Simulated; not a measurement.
# NiF3: one geometry, two states

An SCF can end in more than one state. Here NiF3, a borrowed structure type, volume estimated, is run from each state found earlier: which lies lowest, and what else changes?

Computed, not measured: unnamed code, DFT, PBE, with U_eff = 4.96 eV on Ni d and an intersite V, plane waves, PAW.

**1. Geometry**

It takes space group R32 (No. 155, trigonal). The conventional cell has a = 4.814 Å, b = 4.814 Å, c = 12.197 Å, α = 90.00°, β = 90.00°, γ = 120.00°. Ni (site symmetry 3) has 6 F at 1.67 to 1.85 Å as nearest neighbours. F (site symmetry 2) is surrounded by 2 Ni at 1.85 Å. F (site symmetry 2) has 2 Ni at 1.67 Å as nearest neighbours.

Symmetry-reduced, conventional setting; the input below types the cell that was run:

```cif
data_structure
_symmetry_space_group_name_H-M 'R32:H'
_symmetry_Int_Tables_number 155
_cell_length_a 4.8145
_cell_length_b 4.8145
_cell_length_c 12.1971
_cell_angle_alpha 90.000
_cell_angle_beta 90.000
_cell_angle_gamma 120.000
_cell_volume 244.84
loop_
_atom_site_label
_atom_site_type_symbol
_atom_site_symmetry_multiplicity
_atom_site_Wyckoff_symbol
_atom_site_fract_x
_atom_site_fract_y
_atom_site_fract_z
_atom_site_occupancy
Ni1 Ni 6 c 0.66667 0.33333 0.09633 1
F1 F 9 d 0.57000 0.57000 0.00000 1
F2 F 9 e 0.76333 0.09667 0.16667 1
```

The states: A, Ni1 down, Ni2 down (collinear spin); B, no atom with a moment over 0.3 μB (no spin polarisation). Each run reads its own saved solution as saved_state.

**2. Run from state A**

The input, input.yaml:

```yaml
crystal:
  lattice:
    - [2.35319658, -4.2002133, 0.0]
    - [0.0, 2.75929687, -3.94532171]
    - [2.57188206, 4.2002133, 0.0]
  atoms:
    - { symbol: Ni, position: [0.237, 0.763, 0.711], spin: 2.0 }
    - { symbol: Ni, position: [0.763, 0.237, 0.289], spin: -2.0 }
    - { symbol: F, position: [0.43, 0.0, 0.0] }
    - { symbol: F, position: [0.0, 0.43, 0.0] }
    - { symbol: F, position: [0.57, 0.57, 0.0] }
    - { symbol: F, position: [0.07, 0.5, 0.5] }
    - { symbol: F, position: [0.5, 0.07, 0.5] }
    - { symbol: F, position: [0.93, 0.93, 0.5] }
kpoints:
  mp_grid: { grid: [5, 5, 5], shift: [0, 0, 0] }
magnetization:
  spin_polarized: true
scf:
  occupations: { method: fermi_dirac, width: 0.1067 }
  lower_state_search: "off"
  max_iter: 200
hamiltonian:
  pseudopotentials: { kind: paw }
  xc: pbe
  hubbard:
    projectors: all-electron-ortho-atomic
    sites:
      - { species: Ni, l: d, u_eff: 4.96 }
      - { species: F, l: p, u_eff: 0.0 }
    v: [{ species: [Ni, F], l: [d, p], v: 1.31, r_cut: 2.001 }]
basis:
  ecutwfc: 420
  fft_grid_basis: typed
output:
  forces: true
  stress: true
  eigenvalues: true
  bader: true
  populations: true
  elf: true
  write_potential: true
  volumetric_format: npy
  dos:
    e_range: [-12, 8]
    de: 0.05
    projected: { site_lists: { F: [F], Ni: [Ni] } }
checkpoint:
  read: saved_state
```

Log, shortened:

```text
Warning: crystal.lattice misses the space group found at crystal.symmetry.tolerance 1.0e-5 in a digit that the deck types, which is why this is a warning: making the lattice exact moves one of its numbers by a whole unit of that number's last typed decimal, or more. The operation that it [...]
Warning: checkpoint.read: basis.xc_grid differs: saved 1, current 2 (points along each axis for each point of the dense box; where the key is left out runs that use forces, runs that use the stress, dielectric runs by a finite field, finite-displacement phonons, runs of [...]
Warning: RAYON_NUM_THREADS=1 ignored (pool sized by the plan → 1); use --threads N
Ni: projections on atomic orbitals take those of the free atom [Ne] 3s2 3p6 3d8 4s2, of charge +0.00 (hamiltonian.pseudopotentials.projection_atoms); the dataset's partial waves leave at most 1.6e-6 of an orbital's norm unspanned inside its sphere
F: projections on atomic orbitals take those of the free atom [He] 2s2 2p5, of charge +0.00 (hamiltonian.pseudopotentials.projection_atoms); the dataset's partial waves leave at most 1.6e-8 of an orbital's norm unspanned inside its sphere
[...]
Pseudopotentials: kind: paw
Pseudopotential: Ni, paw, valence charge 18, recommended cutoff 420 eV (normal), Ni.paw
Pseudopotential: F, paw, valence charge 7, recommended cutoff 420 eV (normal), F.paw
Functional definition: PBE
[...]
Crystal: 8 atoms, lattice volume = 81.614 Å³
Basis set: ecut = 420 eV, 1573 PW (Γ), exchange–correlation on 72×72×72 points (8 copies of the dense FFT grid, shifted against one another)
Bands: 50, of which v1, the nominal top of the filled ones, is band 39 counted from 1 (38 counted from 0)
Symmetry: 3 space group operations
Space group: R3 (ITA 146), of the structure as read, at distance tolerance 4.3e-5 Å
[...]
WARN: the starting moments were not kept: 1 of 2 ended reversed and 1 kept their direction, counting a site from 0.1 of the cell's largest site moment. The largest reversed, site 0 (counted from 0, in the order of the report's site_moments_mub), started with +2.0 μB and closes at -9.3e-1 [...]
SCF converged after 19 iterations
Magnetization: -2.0000 μB (38.0000 up, 40.0000 down)
Absolute magnetization: 2.2957 μB (∫|ρ↑−ρ↓|, with the PAW one-centre terms)
Spin contamination: 0.1291 ħ² per cell (⟨S²⟩ above its minimum at these occupations)
[...]
Free energy (F): -16519.599229 eV
[...]
E sigma→0 (E₀):  -16519.585336 eV
Entropy (-TS):   -0.027787 eV (-3.473 meV/atom)
Fermi energy:    5.732344 eV
[...]
--- Forces (eV/Å), atoms counted from 1 ---
  atom   1  Ni     6.59421373     3.69444933     2.58384160
  atom   2  Ni    -6.59419725    -3.69444010    -2.58383514
  atom   3  F     -0.35221704     0.62859761     0.00001711
  atom   4  F     -0.00000761    -0.41299661     0.59044525
  atom   5  F      0.35215390    -0.21564064    -0.59049009
  atom   6  F      1.07101464    -1.91159833    -0.00002844
  atom   7  F     -0.00000802     1.25585103    -1.79558312
  atom   8  F     -1.07096855     0.65576862     1.79562647
[...]
--- Stress (GPa, compression-positive) ---
       40.723101      -3.867617      -2.704954
       -3.867618      45.459546      -1.515464
       -2.704951      -1.515469      46.566508
  P = ⅓ Tr σ = 44.2497 GPa (442.497 kbar)
--- Band table (eV; the first three rows and the last of 46) ---
[...]
Occupation matrices written to <dir>
--- Löwdin populations: 8 sites ---
  site symbol       q [e]    m [muB]
     0     Ni     16.5136    -0.9671
     1     Ni     16.5136    -0.9671
     2      F      7.4986     0.0076
     3      F      7.4986     0.0076
     4      F      7.4986     0.0076
     5      F      7.4252    -0.0237
     6      F      7.4252    -0.0237
     7      F      7.4252    -0.0237
  spilling = 0.002582 (of n_electrons = 78.000000)
--- Bader charges: 8 sites ---
  site symbol  charge [e]  shift [e]    m [muB]
     0     Ni      1.7096     0.0234    -1.0041
     1     Ni      1.7096     0.0234    -1.0041
     2      F     -0.5859     0.0049     0.0091
     3      F     -0.5859     0.0049     0.0091
     4      F     -0.5859     0.0048     0.0091
     5      F     -0.5538     0.0108    -0.0064
     6      F     -0.5538     0.0108    -0.0064
     7      F     -0.5538     0.0108    -0.0064
  estimated error of the sums over rays = 2.2e-4 e
```

Wall time 2.1 min (1 thread, shared host); peak memory 0.45 GiB.

**3. State A: levels and charges**

States per cell by energy window, from dos.tsv and pdos.tsv (tetrahedra; eV from the Fermi level):

```csv
from,to,total,up,down,F p,Ni d
-9.0,-8.0,4.13,3.00,1.13,2.98,0.94
-8.0,-7.0,3.76,1.30,2.46,1.92,1.81
-7.0,-6.0,6.77,3.17,3.60,4.00,2.66
-6.0,-5.0,5.80,2.96,2.84,3.13,2.57
-5.0,-4.0,2.25,1.62,0.64,1.16,1.06
-4.0,-3.0,5.95,2.85,3.10,4.93,0.93
-3.0,-2.0,9.95,4.38,5.57,7.29,2.53
-2.0,-1.0,8.47,4.72,3.74,6.29,2.10
-1.0,0.0,1.06,0.00,1.06,0.55,0.46
0.0,1.0,0.93,0.00,0.93,0.47,0.42
1.0,2.0,1.59,0.58,1.01,0.64,0.90
2.0,3.0,1.48,1.42,0.06,0.32,1.07
3.0,4.0,1.02,1.02,0.00,0.30,0.67
```

On the mesh the valence top lies at -0.10 eV and the conduction bottom at 0.10 eV on this scale.

By element, from the tables in the log (a charge is positive for electrons lost): Löwdin charges also hold the electrons that the projection spills.

```
element  atoms  Bader charge (e)  Bader volume (Å³)  Löwdin charge (e)  Bader moment, size (μB)
     Ni      2             +1.71                6.2              +1.49                     1.00
      F      6    -0.59 to -0.55       11.0 to 12.0     -0.50 to -0.43                     0.01
```

The Löwdin projection spills 0.3 % of the electrons and depends on the orbitals chosen; where it disagrees with Bader's partition, neither is an observable.

Occupation eigenvalues of the Hubbard shells (the six least like closed shells):

| atom | shell | spin | eigenvalues |
| --- | --- | --- | --- |
| Ni1 | d | up | 0.27 0.27 0.99 0.99 1.00 |
| Ni1 | d | down | 0.76 0.76 1.00 1.00 1.00 |
| Ni2 | d | up | 0.27 0.27 0.99 0.99 1.00 |
| Ni2 | d | down | 0.76 0.76 1.00 1.00 1.00 |
| F3 | p | up | 0.84 0.97 0.99 |
| F3 | p | down | 0.81 0.99 0.99 |
| F6 | p | up | 0.83 0.96 0.99 |
| F6 | p | down | 0.81 0.99 0.99 |
| F7 | p | up | 0.83 0.96 0.99 |
| F7 | p | down | 0.81 0.99 0.99 |
| F8 | p | up | 0.83 0.96 0.99 |
| F8 | p | down | 0.81 0.99 0.99 |

The main site moments: Ni1 down, Ni2 down.

**4. Run from state B**

Changes to input.yaml since step 2:

```diff
@@ -6,4 +6,4 @@
   atoms:
-    - { symbol: Ni, position: [0.237, 0.763, 0.711], spin: 2.0 }
-    - { symbol: Ni, position: [0.763, 0.237, 0.289], spin: -2.0 }
+    - { symbol: Ni, position: [0.237, 0.763, 0.711] }
+    - { symbol: Ni, position: [0.763, 0.237, 0.289] }
     - { symbol: F, position: [0.43, 0.0, 0.0] }
@@ -17,3 +17,3 @@
 magnetization:
-  spin_polarized: true
+  spin_polarized: false
 scf:
```

Log, shortened:

```text
Warning: crystal.lattice misses the space group found at crystal.symmetry.tolerance 1.0e-5 in a digit that the deck types, which is why this is a warning: making the lattice exact moves one of its numbers by a whole unit of that number's last typed decimal, or more. The operation that it [...]
Warning: checkpoint.read: basis.xc_grid differs: saved 1, current 2 (points along each axis for each point of the dense box; where the key is left out runs that use forces, runs that use the stress, dielectric runs by a finite field, finite-displacement phonons, runs of [...]
Warning: RAYON_NUM_THREADS=1 ignored (pool sized by the plan → 1); use --threads N
Ni: projections on atomic orbitals take those of the free atom [Ne] 3s2 3p6 3d8 4s2, of charge +0.00 (hamiltonian.pseudopotentials.projection_atoms); the dataset's partial waves leave at most 1.6e-6 of an orbital's norm unspanned inside its sphere
F: projections on atomic orbitals take those of the free atom [He] 2s2 2p5, of charge +0.00 (hamiltonian.pseudopotentials.projection_atoms); the dataset's partial waves leave at most 1.6e-8 of an orbital's norm unspanned inside its sphere
[...]
[... 1 set-up line as earlier in the session ...]
[...]
  atom   3  F     -0.27686532     0.49417647    -0.00000034
  atom   4  F      0.00000000    -0.32464564     0.46418746
  atom   5  F      0.27686532    -0.16953083    -0.46418712
  atom   6  F      0.95992499    -1.71336863     0.00000118
  atom   7  F     -0.00000000     1.12558506    -1.60939315
  atom   8  F     -0.95992499     0.58778357     1.60939198
[...]
--- Stress (GPa, compression-positive) ---
       37.567294      -3.721171      -2.602530
       -3.721171      42.124394      -1.458084
       -2.602530      -1.458084      43.189441
  P = ⅓ Tr σ = 40.9604 GPa (409.604 kbar)
--- Band table (eV; the first three rows and the last of 19) ---
[...]
Occupation matrices written to <dir>
--- Löwdin populations: 8 sites ---
  site symbol       q [e]
     0     Ni     16.5864
     1     Ni     16.5864
     2      F      7.4753
     3      F      7.4753
     4      F      7.4753
     5      F      7.4029
     6      F      7.4029
     7      F      7.4029
  spilling = 0.002468 (of n_electrons = 78.000000)
--- Bader charges: 8 sites ---
  site symbol  charge [e]  shift [e]
     0     Ni      1.6578     0.0235
     1     Ni      1.6578     0.0235
     2      F     -0.5674     0.0049
     3      F     -0.5674     0.0049
     4      F     -0.5674     0.0049
     5      F     -0.5378     0.0108
     6      F     -0.5378     0.0108
     7      F     -0.5378     0.0108
  estimated error of the sums over rays = 2.2e-4 e
```

Run time: 87 s. Hardware: 1 thread, shared host; peak memory 0.37 GiB.

**5. State B: levels and charges**

States per cell by energy window, from dos.tsv and pdos.tsv (tetrahedra; eV from the Fermi level):

```
from    to  total   F p  Ni d
-8.0  -7.0   6.38  3.75  2.58
-7.0  -6.0   6.63  4.38  2.13
-6.0  -5.0   4.40  1.85  2.50
-5.0  -4.0   4.06  3.57  0.44
-4.0  -3.0   7.66  6.20  1.39
-3.0  -2.0  12.30  8.40  3.79
-2.0  -1.0   0.00  0.00  0.00
-1.0   0.0   1.94  0.48  1.34
 0.0   1.0   2.06  0.62  1.32
 1.0   2.0   2.00  0.76  1.16
 2.0   3.0   2.00  0.88  1.09
 3.0   4.0   0.00  0.00  0.00
 4.0   5.0   0.00  0.00  0.00
```

Gathered by element (positive charge: electrons given up): Löwdin charges also hold the electrons that the projection spills.

```
element  atoms  Bader charge (e)  Bader volume (Å³)  Löwdin charge (e)
     Ni      2             +1.66                6.2              +1.41
      F      6    -0.57 to -0.54       11.0 to 11.9     -0.48 to -0.40
```

The Löwdin projection spills 0.2 % of the electrons and depends on the orbitals chosen; where it disagrees with Bader's partition, neither is an observable.

Occupation eigenvalues of the Hubbard shells (the six least like closed shells):

```
atom  shell  spin               eigenvalues
 Ni1      d  each  0.53 0.53 1.00 1.00 1.00
 Ni2      d  each  0.53 0.53 1.00 1.00 1.00
  F3      p  each            0.81 0.98 0.99
  F6      p  each            0.81 0.98 0.99
  F7      p  each            0.81 0.98 0.99
  F8      p  each            0.81 0.98 0.99
```

**6. Comparison**

```
state  free energy (meV/atom)  largest site moment (μB)  size of the net moment (μB/cell)  gap (eV)  pressure (GPa)  largest force (eV/Å)  SCF cycles
    A                     0.0                      0.93                              2.00      0.21            44.2                  7.99          19
    B                   101.8                         –                                 –     metal            41.0                  7.89           8
```

What this shows: State A wins by 101.8 meV per atom over B. They differ in kind: A is gapped, B is a metal. The atoms are far from rest (forces to 8.0 eV/Å), so order and character hold for this geometry alone. At the same volume their pressures differ by 3.3 GPa, the state with the larger moments having the higher pressure, so it wants the larger volume. Not all runs allow spin: where it is off, the gap in energy is mostly the cost of forbidding moments, not two ends of one search.

Limits of this run: a band edge lies within two smearing widths of the Fermi level; atoms or cell far from equilibrium; the gap is not wide against the smearing; gaps of Fe, Co and Ni magnets can come out low on these datasets; the k mesh is coarse for a cell without a gap.
